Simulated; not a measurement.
# CoPb₇O₁₆, single point

We look at CoPb₇O₁₆: a small unrelaxed cell with one substitutional d or f atom, with 24 atoms per cell. One Pb of COD entry 9009091 is replaced by Co, with no charge compensation. All atoms are displaced slightly at random. Forces or pressure are large, so the cell is far from its computed equilibrium.

Method: DFT, PBE+U, PAW, plane waves, scalar-relativistic (development build ahead of 0.2.0).

Input:

```yaml
crystal:
  lattice:
    - [9.894, 0.0, 0.0]
    - [0.0, 5.951, 0.0]
    - [0.0, 0.0, 5.497]
  atoms:
    - { symbol: Pb, position: [0.99538018, 0.17915097, 0.26046161] }
    - { symbol: Pb, position: [0.49970331, 0.18590333, 0.23985124] }
    - { symbol: Co, position: [0.25358143, 0.31259928, 0.76448226], spin: 6.9 }
    - { symbol: Pb, position: [0.75487812, 0.32368395, 0.74887539] }
    - { symbol: Pb, position: [0.0030995, 0.81813765, 0.76057826] }
    - { symbol: Pb, position: [0.49781464, 0.81598565, 0.75560338] }
    - { symbol: Pb, position: [0.24645334, 0.67530748, 0.24734901] }
    - { symbol: Pb, position: [0.7495836, 0.67246664, 0.25371817] }
    - { symbol: O, position: [0.14010703, 0.40199022, 0.43194973] }
    - { symbol: O, position: [0.64561726, 0.40708537, 0.43453784] }
    - { symbol: O, position: [0.10944061, 0.07923004, 0.93023513] }
    - { symbol: O, position: [0.61159795, 0.09395654, 0.93186364] }
    - { symbol: O, position: [0.38336305, 0.08286028, 0.57622775] }
    - { symbol: O, position: [0.88251527, 0.09789842, 0.57731455] }
    - { symbol: O, position: [0.36201677, 0.4114185, 0.07024754] }
    - { symbol: O, position: [0.86602165, 0.39899352, 0.07879541] }
    - { symbol: O, position: [0.36213405, 0.59853075, 0.56653933] }
    - { symbol: O, position: [0.87112807, 0.5936101, 0.56854627] }
    - { symbol: O, position: [0.38263059, 0.9066534, 0.09383085] }
    - { symbol: O, position: [0.88739888, 0.91670441, 0.06883333] }
    - { symbol: O, position: [0.10666567, 0.90911959, 0.40813328] }
    - { symbol: O, position: [0.61048668, 0.90905519, 0.4177739] }
    - { symbol: O, position: [0.13544693, 0.58864484, 0.93980556] }
    - { symbol: O, position: [0.64338881, 0.58707361, 0.9342102] }
magnetization:
  spin_polarized: true
  initial_magnetization: 6.9
  spin_locking: { lock_magnetization: hard }
hamiltonian:
  xc: pbe
  pseudopotentials: { kind: paw }
  hubbard: { sites: [{ species: Co, l: d, u_eff: 2.2 }] }
basis:
  ecutwfc: 420
kpoints:
  mp_grid: { grid: [1, 2, 2] }
scf:
  occupations: { method: fermi_dirac, width: 0.05 }
  lower_state_search: "off"
  max_iter: 150
output:
  forces: true
  stress: true
```

Launched as:
```sh
dft run input.yaml --threads 4 --pin off --max-ram 9216MiB --backend cpu --events-out ev --progress --plain --runs-dir out
```

Output (shortened):

```
Warning: output.stress: scf.convergence.dr2_threshold = 1e-7 eV (the SCF's general default) is looser than the 2.4e-9 eV advised for a printed stress (1e-10 eV for each atom of the cell: 24). [...]
Pb: projections on atomic orbitals take those of the free atom [Xe 4f14] 5d10 6s2 6p2, of charge +0.00 (hamiltonian.pseudopotentials.projection_atoms); the dataset's partial waves leave at most 2.1e-5 of an orbital's norm unspanned inside its sphere
Co: projections on atomic orbitals take those of the free atom [Ne] 3s2 3p6 3d7 4s2, of charge +0.00 (hamiltonian.pseudopotentials.projection_atoms); the dataset's partial waves leave at most 1.4e-6 of an orbital's norm unspanned inside its sphere
O: projections on atomic orbitals take those of the free atom [He] 2s2 2p4, of charge +0.00 (hamiltonian.pseudopotentials.projection_atoms); the dataset's partial waves leave at most 1.9e-8 of an orbital's norm unspanned inside its sphere
Pseudopotentials: kind: paw
Pseudopotential: Pb, paw, valence charge 14, recommended cutoff 420 eV (normal), Pb.paw
Pseudopotential: Co, paw, valence charge 17, recommended cutoff 420 eV (normal), Co.paw
Pseudopotential: O, paw, valence charge 6, recommended cutoff 420 eV (normal), O.paw
Functional definition: PBE
Crystal: 24 atoms, lattice volume = 323.659 Å³
Basis set: ecut = 420 eV, 6333 PW (Γ), exchange–correlation on 144×80×80 points (8 copies of the dense FFT grid, shifted against one another)
Bands: 133, of which v1, the nominal top of the filled ones, is band 106 counted from 1 (105 counted from 0)
Symmetry: 1 space group operations
Space group: P1 (ITA 1), of the structure as read, at distance tolerance 6.9e-5 Å
Magnetic group: BNS 1.1 (UNI 1), of the structure as read, at distance tolerance 6.9e-5 Å
k-points: 4
Non-local potential: Pb, projectors of the file, l = 0: 2, l = 1: 2, l = 2: 2, l = 3: 2
Non-local potential: Co, projectors of the file, l = 0: 3, l = 1: 2, l = 2: 3, l = 3: 1
Non-local potential: O, projectors of the file, l = 0: 2, l = 1: 2, l = 2: 1
Initial density: superposition of atomic densities (chi_scale 0.1, normalization cell, long waves kept (reshape's long-wave potential 0.42 eV rms))
Starting moments: Σ|m| = 6.9 μB on 1 of 24 sites
Initial wavefunctions: pseudopotential atomic-orbital guess
Functional: x = pbe(κ = 0.804, μ = 0.2195149727645171), c = pbe(β = 0.06672455060314922)
SCF iter   1: F=—  HF=-97526.826553 eV  |F-HF|=—  |Δ(HF+E_count)|=         —  Δρ=2.46e-1 (↑7.78e-2 ↓2.46e-1)  dr2=1.59e2  dr2_m=7.16e1  M=6.900 μB ∫|m|=6.940 μB  β_m=0.30  ethr=3.10e-3  ⟨swp⟩=6.5  Hψ=4459  notcnv=0  defer=63
preconditioner: auto → Kerker (q_TF=auto, 2.541 Å⁻¹)  [metal: Δε(μ)=0.011 eV  Ē_g=15.376 eV  σ=0.050 eV  W_gap=0.05  n_scr=96 (ndim 8)  ℏωp=29.4 eV  f_vac=0.005  D(μ)=25.06/eV (n_scr^D=290)]
spin=Collinear: Kerker preconditioning applied to the charge; magnetization (m = ρ↑ − ρ↓) channel mixes plain (no charge-response kernel on spin).
SCF iter   2: F=—  HF=-97527.621724 eV  |F-HF|=—  |Δ(HF+E_count)|=   7.95e-1  Δρ=7.72e-2 (↑7.72e-2 ↓6.55e-2)  dr2=4.43e1  dr2_m=4.57e-1  M=6.900 μB ∫|m|=6.945 μB  β_m=0.28  ethr=3.10e-3  ⟨swp⟩=3.5  Hψ=2443  notcnv=0  defer=124
SCF iter   3: F=—  HF=-97522.297488 eV  |F-HF|=—  |Δ(HF+E_count)|=    5.32e0  Δρ=6.14e-2 (↑4.60e-2 ↓6.14e-2)  dr2=7.66e0  dr2_m=7.22e0  M=6.900 μB ∫|m|=6.917 μB  β_m=0.41  ethr=3.10e-3  ⟨swp⟩=3.6  Hψ=2266  notcnv=0  defer=127
SCF iter   4: F=—  HF=-97523.816912 eV  |F-HF|=—  |Δ(HF+E_count)|=    1.52e0  Δρ=1.13e-1 (↑2.55e-2 ↓1.13e-1)  dr2=6.28e1  dr2_m=1.20e1  M=6.900 μB ∫|m|=6.970 μB  β_m=0.28  ethr=3.10e-3  ⟨swp⟩=2.6  Hψ=1715  notcnv=0  defer=127  recentre
SCF iter   5: F=—  HF=-97522.440869 eV  |F-HF|=—  |Δ(HF+E_count)|=    1.38e0  Δρ=1.92e-2 (↑1.92e-2 ↓1.21e-2)  dr2=1.70e0  dr2_m=3.36e-1  M=6.900 μB ∫|m|=6.939 μB  β_m=0.41  ethr=3.10e-3  ⟨swp⟩=2.4  Hψ=1509  notcnv=0  defer=121
SCF iter   6: F=—  HF=-97522.542345 eV  |F-HF|=—  |Δ(HF+E_count)|=   1.01e-1  Δρ=2.39e-2 (↑4.69e-3 ↓2.39e-2)  dr2=2.81e0  dr2_m=4.94e-1  M=6.900 μB ∫|m|=6.972 μB  β_m=0.39  ethr=8.03e-4  ⟨swp⟩=2.9  Hψ=1835  notcnv=0  defer=121
SCF iter   7: F=—  HF=-97522.548687 eV  |F-HF|=—  |Δ(HF+E_count)|=   6.34e-3  Δρ=2.03e-2 (↑2.40e-3 ↓2.03e-2)  dr2=1.16e0  dr2_m=3.08e-1  M=6.900 μB ∫|m|=6.996 μB  β_m=0.61  ethr=8.03e-4  ⟨swp⟩=2.0  Hψ=1164  notcnv=0  defer=121
SCF iter   8: F=—  HF=-97522.573498 eV  |F-HF|=—  |Δ(HF+E_count)|=   2.48e-2  Δρ=7.98e-3 (↑2.76e-3 ↓7.98e-3)  dr2=3.77e-1  dr2_m=3.58e-2  M=6.900 μB ∫|m|=6.995 μB  β_m=0.50  ethr=5.49e-4  ⟨swp⟩=2.5  Hψ=1100  notcnv=0  defer=121
SCF iter   9: F=—  HF=-97522.585430 eV  |F-HF|=—  |Δ(HF+E_count)|=   1.19e-2  Δρ=7.76e-3 (↑1.41e-3 ↓7.76e-3)  dr2=2.77e-1  dr2_m=3.66e-2  M=6.900 μB ∫|m|=6.994 μB  β_m=0.64  ethr=1.79e-4  ⟨swp⟩=2.6  Hψ=1368  notcnv=0  defer=121
SCF iter  10: F=—  HF=-97522.622214 eV  |F-HF|=—  |Δ(HF+E_count)|=   3.68e-2  Δρ=6.77e-3 (↑1.39e-3 ↓6.77e-3)  dr2=2.26e-1  dr2_m=2.56e-2  M=6.900 μB ∫|m|=6.994 μB  β_m=0.60  ethr=1.31e-4  ⟨swp⟩=2.2  Hψ=1211  notcnv=0  defer=121
SCF iter  11: F=—  HF=-97522.637626 eV  |F-HF|=—  |Δ(HF+E_count)|=   1.54e-2  Δρ=6.25e-3 (↑1.57e-3 ↓6.25e-3)  dr2=2.04e-1  dr2_m=2.19e-2  M=6.900 μB ∫|m|=6.993 μB  β_m=0.48  ethr=1.07e-4  ⟨swp⟩=2.6  Hψ=1340  notcnv=0  defer=121
[... 28 iterations left out ...]
SCF iter  40: F=—  HF=-97522.629234 eV  |F-HF|=—  |Δ(HF+E_count)|=   1.65e-6  Δρ=2.98e-5 (↑5.15e-6 ↓2.98e-5)  dr2=3.74e-6  dr2_m=5.58e-7  M=6.900 μB ∫|m|=6.987 μB  β_m=0.78  ethr=6.31e-10  ⟨swp⟩=2.2  Hψ=1813  notcnv=0  defer=121
SCF iter  41: F=—  HF=-97522.629234 eV  |F-HF|=—  |Δ(HF+E_count)|=   1.89e-7  Δρ=1.70e-5 (↑4.57e-6 ↓1.70e-5)  dr2=1.50e-6  dr2_m=1.54e-7  M=6.900 μB ∫|m|=6.987 μB  β_m=0.76  ethr=6.31e-10  ⟨swp⟩=2.0  Hψ=1287  notcnv=0  defer=121
SCF iter  42: F=—  HF=-97522.629235 eV  |F-HF|=—  |Δ(HF+E_count)|=   1.35e-6  Δρ=2.21e-5 (↑7.45e-6 ↓2.21e-5)  dr2=2.93e-6  dr2_m=2.20e-7  M=6.900 μB ∫|m|=6.987 μB  β_m=0.58  ethr=6.31e-10  ⟨swp⟩=2.0  Hψ=1809  notcnv=0  defer=121
SCF iter  43: F=—  HF=-97522.629235 eV  |F-HF|=—  |Δ(HF+E_count)|=   4.48e-8  Δρ=2.04e-5 (↑5.35e-6 ↓2.04e-5)  dr2=2.41e-6  dr2_m=2.17e-7  M=6.900 μB ∫|m|=6.987 μB  β_m=0.47  ethr=6.31e-10  ⟨swp⟩=2.0  Hψ=1816  notcnv=0  defer=121
SCF iter  44: F=—  HF=-97522.629235 eV  |F-HF|=—  |Δ(HF+E_count)|=   3.32e-7  Δρ=8.21e-6 (↑2.30e-6 ↓8.21e-6)  dr2=3.21e-7  dr2_m=4.16e-8  M=6.900 μB ∫|m|=6.987 μB  β_m=0.72  ethr=6.31e-10  ⟨swp⟩=2.0  Hψ=1793  notcnv=0  defer=121
SCF iter  45: F=—  HF=-97522.629236 eV  |F-HF|=—  |Δ(HF+E_count)|=   2.91e-7  Δρ=1.04e-5 (↑2.95e-6 ↓1.04e-5)  dr2=6.51e-7  dr2_m=5.65e-8  M=6.900 μB ∫|m|=6.987 μB  β_m=0.64  ethr=1.52e-10  ⟨swp⟩=2.0  Hψ=1799  notcnv=0  defer=121
SCF iter  46: F=—  HF=-97522.629236 eV  |F-HF|=—  |Δ(HF+E_count)|=   8.22e-8  Δρ=9.06e-6 (↑1.73e-6 ↓9.06e-6)  dr2=3.88e-7  dr2_m=4.70e-8  M=6.900 μB ∫|m|=6.987 μB  β_m=0.65  ethr=1.52e-10  ⟨swp⟩=2.0  Hψ=1805  notcnv=0  defer=121
SCF iter  47: F=—  HF=-97522.629236 eV  |F-HF|=—  |Δ(HF+E_count)|=   9.60e-8  Δρ=1.05e-5 (↑1.85e-6 ↓1.05e-5)  dr2=4.30e-7  dr2_m=6.71e-8  M=6.900 μB ∫|m|=6.987 μB  β_m=0.48  ethr=1.52e-10  ⟨swp⟩=2.0  Hψ=1774  notcnv=0  defer=121
SCF iter  48: F=—  HF=-97522.629236 eV  |F-HF|=—  |Δ(HF+E_count)|=   3.75e-9  Δρ=5.76e-6 (↑9.22e-7 ↓5.76e-6)  dr2=1.22e-7  dr2_m=2.24e-8  M=6.900 μB ∫|m|=6.987 μB  β_m=0.52  ethr=1.52e-10  ⟨swp⟩=1.5  Hψ=947  notcnv=0  defer=121
SCF iter  49: F=-97522.629236 eV  HF=-97522.629236 eV  |F-HF|=7.12e-8  |Δ(HF+E_count)|=   1.18e-8  Δρ=4.57e-6 (↑1.14e-6 ↓4.57e-6)  dr2=9.48e-8  dr2_m=1.30e-8  M=6.900 μB ∫|m|=6.987 μB  ethr=4.74e-11  ⟨swp⟩=4.1  Hψ=3114  notcnv=0
the last iteration of the SCF fills more bands at one k-point than at another: 108 at σ=↑ k=3 and 110 at σ=↑ k=2; 102 at σ=↓ k=0 and 103 at σ=↓ k=1 (a band counts as filled where it holds over half of its capacity, the bands of one level by their mean; [...]
SCF 1 converged in 49 iterations: F = -97522.629236 eV  dr2 = 9.48e-8
  greatest PAW one-centre occupation: 1.002 electrons in one spin orbital (limit 2), on the Co atom at site 2 (counted from 0), in its partial waves of l = 1
SCF converged after 49 iterations
Stability checked in part: among states of this total moment the steps that led to this state did not find it unstable. No probe was made; neither looks for a lower state of another moment (fixed_total_moment; see scf.lower_state_search)
Magnetization: 6.9000 μB (108.9500 up, 102.0500 down)
Absolute magnetization: 6.9644 μB (∫|ρ↑−ρ↓|, with the PAW one-centre terms)
Spin contamination: 0.0153 ħ² per cell (⟨S²⟩ above its minimum at these occupations)
Per-site moments (μB) at R_I (Å): [(0.0106, 0.8600), (0.0253, 0.8644), (2.9047, 0.8575), (0.0101, 0.8543), (0.0119, 0.8643), (0.0272, 0.8805), (0.0117, 0.8583), (0.0172, 0.8698), (0.3972, 0.8940), (0.0927, 0.8653), (0.3810, 0.8643), (0.1396, 0.8644), (0.5039, 0.8836), (0.0904, 0.8543), (0.3227, 0.8575), (0.0811, 0.8600), (0.3195, 0.8805), (0.0860, 0.8851), (0.1565, 0.8675), (0.1514, 0.8775), (0.1398, 0.8705), (0.1876, 0.8932), (0.2325, 0.8583), (0.0805, 0.8698)]
Free energy (F): -97522.629236 eV
Harris-Foulkes:  -97522.629236 eV  (|F-HF|=7.12e-8)
Internal energy: -97522.483604 eV  (E = F + TS)
E sigma→0 (E₀):  -97522.556420 eV
Entropy (-TS):   -0.145632 eV (-6.068 meV/atom)
Fermi energy:    9.263431 (↑ 10.439314, ↓ 8.087548) eV
--- Per-component energies (eV) ---
  E_band       = -672.726466
  E_kinetic    = 5277.751663
  E_local      = -16248.239081  (includes V_loc(G=0)·N_el)
  E_nonlocal   = 3716.632425
  E_hartree    = 6349.951561
  E_xc         = -2848.288278
  E_vxc        = -2596.231255  (∫ρ·V_xc dr)
  E_hubbard    = 0.995913  (on-site DFT+U / exact-exchange correction)
  E_vhub       = -5.716520  (the Hubbard potential's part of the band-sum identity)
  E_paw        = -76958.265739  (= ΣΔE_a)
  E_vpaw       = -3516.855874  (= ΣTr[D̂ρ^β])
  E_aug_tail   = 0.038671  (compensation charges beyond the density's cutoff)
  E_ewald      = -16813.060738
  E_smearing   = -0.145632  (= −TS)
  E_closure    = 0.000000  (closes the sum)
  Σ components = -97522.629236   (vs F -97522.629236, Δ=0.00e0)
--- Forces (eV/Å), atoms counted from 1 ---
  atom   1  Pb     0.47661707     0.84505768    -0.26164375
  atom   2  Pb     0.08309199     0.64560667     1.26645992
  atom   3  Co    -0.20877671     0.26432534    -0.27871141
  atom   4  Pb    -0.25453880    -0.60387073     0.95008018
  atom   5  Pb    -0.29314652    -0.69141358    -1.26888051
  atom   6  Pb     0.49250481    -0.52429506     0.27027706
  atom   7  Pb    -0.03241998     0.58189173     0.79976989
  atom   8  Pb     0.66614848     1.50515254    -0.11053600
  atom   9  O      0.31222173    -0.57673237     1.30815577
  atom  10  O     -1.62023161    -0.60547639    -0.51845608
  atom  11  O      2.57186128     2.25417684    -0.70633769
  atom  12  O      0.83471719     0.03614002    -1.03859361
  atom  13  O     -1.72416957     1.90506090     0.91693003
  atom  14  O      0.01739821    -0.70412313     0.19477330
  atom  15  O     -0.44141403    -0.66439132    -1.56712416
  atom  16  O      0.35861395     0.34209508    -0.18331876
  atom  17  O     -0.17035111    -1.12680463     0.85594511
  atom  18  O      0.77617870     0.25948987     0.28905109
  atom  19  O     -0.15687521    -0.18708792    -0.69854607
  atom  20  O     -1.50450123    -0.90868771     0.47692739
  atom  21  O      0.63469218    -0.91420747     0.89875746
  atom  22  O      0.45832003    -0.36431973     0.35030185
  atom  23  O     -0.12195779    -1.20908158    -1.37826880
  atom  24  O     -1.15395203     0.44154938    -0.56700940
  max |Σ_I F_I| component: 5.44e-5 eV/Å
--- Stress (GPa, compression-positive) ---
       10.559788      -0.702056       1.416253
       -0.702088       9.417312       0.520185
        1.416251       0.520190      10.678163
  P = ⅓ Tr σ = 10.2184 GPa (102.184 kbar)
```

A static U favours moments and orbital order; the result depends on U and need not be the measured state. The mesh is coarse, so energy differences (and at times their sign) aren't converged.

The run took 35 s on 4 threads of Intel(R) Xeon(R) Platinum 8259CL CPU @ 2.50GHz (Skylake/Cascade Lake), on a shared host, peak memory 1.3 GiB.
